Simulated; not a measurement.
Below is a relaxed structure of AlGa₃O₆. The cell was found from a structure generator's guess, not taken from experiment.

All numbers below come from DFT PBE, scalar-relativistic, plane waves, PAW. Cutoff 420 eV, Γ-centred mesh, Gaussian smearing, no spin polarisation.

```
CELL_PARAMETERS angstrom
2.49775 1.44207 4.49758
-2.49775 1.44207 4.49758
0.00000 -2.88415 4.49758
ATOMIC_POSITIONS crystal
Al 0.85036 0.85036 0.85036
Ga 0.64061 0.64061 0.64061
Ga 0.14499 0.14499 0.14499
Ga 0.35575 0.35575 0.35575
O 0.05300 0.45705 0.74865
O 0.74865 0.05300 0.45705
O 0.45705 0.74865 0.05300
O 0.94723 0.56714 0.23521
O 0.23521 0.94723 0.56714
O 0.56714 0.23521 0.94723
```

Formation energies are uncorrected and refer to the elements' standard structures at the same level (O₂ as a molecule).

Question: Find its symmetry and describe it.

Answer: R3 (No. 146), with Al and Ga ordered on corundum sites. Conventional cell: a = 4.995 Å, c = 13.493 Å. Al has 6 O at 1.90–1.99 Å; Ga on its first site is surrounded by 3 O at 1.94 Å and 3 O at 2.12 Å; Ga on its second site has 3 O at 1.94 Å and 3 O at 2.10 Å; around O on its first site lie 2 Ga at 1.94–1.95 Å, 1 Al at 1.99 Å and 1 Ga at 2.12 Å; 2 more sites not described.

Question: What is its formation energy per atom?

Answer: −2.083 eV/atom. A negative formation energy is needed for stability but isn't enough: competing phases decide.

Question: Is it a metal?

Answer: No, the gap on the 6×6×6 mesh is 3.05 eV.

The last run used a 6×6×6 mesh for its 10-atom cell and Gaussian smearing of 0.02 eV. Kohn–Sham gaps at this level usually fall short of measured ones. Symmetry constrained the relaxation, so the result can be a saddle point.

Wall time of the runs with 10 atoms in the input, where recorded: PBE single point, 5.1 s; PBE cell relaxation (2 runs), 16 to 50 s each. They ran on 4 threads of Intel Xeon at 2.7 GHz. Launch command: `dft run input.yaml --threads 4 --pin off --max-ram 8192MiB --backend cpu --events-out ev --progress --plain --runs-dir out`. Each time covers all that its run computed. The hosts were shared, and the program was a development build.
